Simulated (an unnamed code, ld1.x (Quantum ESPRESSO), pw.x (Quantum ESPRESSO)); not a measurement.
## Equation-of-state test of one TM potential (rhenium)

```json
{"Element": "rhenium (Re)", "Generator": "ld1.x (Quantum ESPRESSO) 7.5", "Type": "norm-conserving Troullier–Martins (Kleinman–Bylander form)", "Functional": "PBE", "Relativity": "scalar-relativistic", "Frozen core": "[Xe] 4f14", "Valence charge": "7", "Reference configuration": "5d5 6s2 6p0", "Partial waves": "6p (bound, empty): rc 4.05 bohr; 5d (bound): rc 2.15 bohr; 6s (bound): rc 2.40 bohr", "Local potential": "the s channel", "Core correction": "none"}
```

Atomic tests: cutoffs needed: 35 Ry and 40 Ry (the cutoffs (Ry, on a coarse ladder) from which the occupation-weighted sum of valence levels, in a spherical-Bessel basis at the reference potential, stays within 10 and 1 mRy of its value at 400 Ry); ghost test: no extra level below or beside the all-electron valence levels (p, d, s, f tested) (spherical-Bessel basis up to 400 Ry, 20 bohr box); largest excitation error: -72 meV (all-electron minus pseudo) for 5d3 6s0 6p0, out of 7 test configurations.

Crystal test: bcc Re in pw.x 7.5, no spin, 15³ k-points, Fermi–Dirac smearing 0.01 Ry, cutoffs 50/200 Ry. The reference is all-electron LAPW (unnamed code) with the same functional, mesh and smearing; V0 and B0 come from Birch–Murnaghan fits to the pressures at five volumes. Errors are pseudo minus all-electron; Δ is the rms difference of the E(V) curves that follow from these fits, minima aligned, over ±6 % about the mean V0. Mesh and smearing are coarse, so the numbers serve the comparison and aren't converged zero-temperature values; the lattice is a test structure that the element need not adopt.

```csv
V (Å³/atom),P all-electron (GPa),P pseudo (GPa)
14.327,21.30,46.02
14.704,10.39,32.94
15.081,0.89,21.46
15.458,-7.39,11.41
15.835,-14.60,2.59
```

All-electron: a0 = 3.115 Å (V0 = 15.12 Å³/atom), B0 = 350.4 GPa.

Pseudopotential: mean pressure error (GPa): +20.77. The pressure does not cross zero within the volumes sampled, so no fit is given. The largest radius (4.05 bohr) exceeds half the bond length (2.55 bohr), so the spheres overlap, which is one possible source of error among others. This is a poor potential for the solid.

Task: At the middle volume, how do free energy and pressure move when the wave cutoff is lowered (ecutrho kept at four times it)?

Result:

```tsv
cutoff (Ry)	shift of F (meV/atom)	shift of P (GPa)
22	+2032.1	-86.17
30	+142.6	-10.99
40	+1.7	+0.00
```

The run at the middle volume (120 k-points, 7 iterations) took about 9 s on one core of a shared host (Neoverse-V1, 32 threads, 247 GiB, load 25).
